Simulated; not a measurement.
## Electric field gradients in CdTe

```xyz
4
Lattice="4.6758 0.0000 0.0000 -2.3379 4.0494 0.0000 0.0000 0.0000 7.6687" Properties=species:S:1:pos:R:3 pbc="T T T"
Cd    0.0000    2.6996    0.0057
Cd    2.3379    1.3498    3.8400
Te    0.0000    2.6996    2.8778
Te    2.3379    1.3498    6.7121
```

Atom numbers follow the list: Cd1, Cd2, Te3, Te4.

The conventional cell has a = 4.676 Å, b = 4.676 Å, c = 7.669 Å, α = 90.00°, β = 90.00°, γ = 120.00°. Cd (atom 1) has 4 Te at 2.87 Å as nearest neighbours. Around Te (atom 3) lie 4 Cd at 2.87 Å.

The structure comes from a relaxation in the same program, started in the wurtzite type, and has space group P6_3mc. Whether it is a known phase or the ground state wasn't checked.

Levels of theory: DFT, PBE, all-electron PAW with datasets made for the crystal, scalar-relativistic; DFT, PBE, PAW with the program's default frozen-core files, scalar-relativistic.

For the crystal-made all-electron datasets (AE datasets): a Γ-centred 10×10×6 k mesh, Fermi–Dirac smearing of 0.05 eV, cutoff 240 eV (chosen by the program for this cell), no spin polarisation. PAW takes a cutoff of 420 eV at this cell. The runs share mesh, smearing and spin set-up.

No spin–orbit coupling: at heavy atoms the gradients can be off by tens of per cent for that reason.

Vzz is the principal value of largest size of the traceless field-gradient tensor, in 10²¹ V/m², and η = (Vxx − Vyy)/Vzz with |Vzz| ≥ |Vyy| ≥ |Vxx|.

```
site  site symmetry  Vzz (η), AE datasets     Vzz (η), PAW
 Cd1            3m.       0.11 (η = 0.00)  0.11 (η = 0.00)
 Te3            3m.       0.69 (η = 0.00)  0.70 (η = 0.00)
```

The Cartesian tensor at Te3 from AE datasets, in 10²¹ V/m²:

```
-0.34  0.00  0.00
 0.00 -0.34  0.00
 0.00  0.00  0.69
```

Of two timed runs behind this (inputs of 4 atoms), the shorter took 36 s of wall time and the longer 43 s, on one thread (processor not recorded). Launch command: `dft run input.yaml --threads 1 --pin off --max-ram 3072MiB --backend cpu --events-out ev --progress --plain --runs-dir out`. The program was a development build.
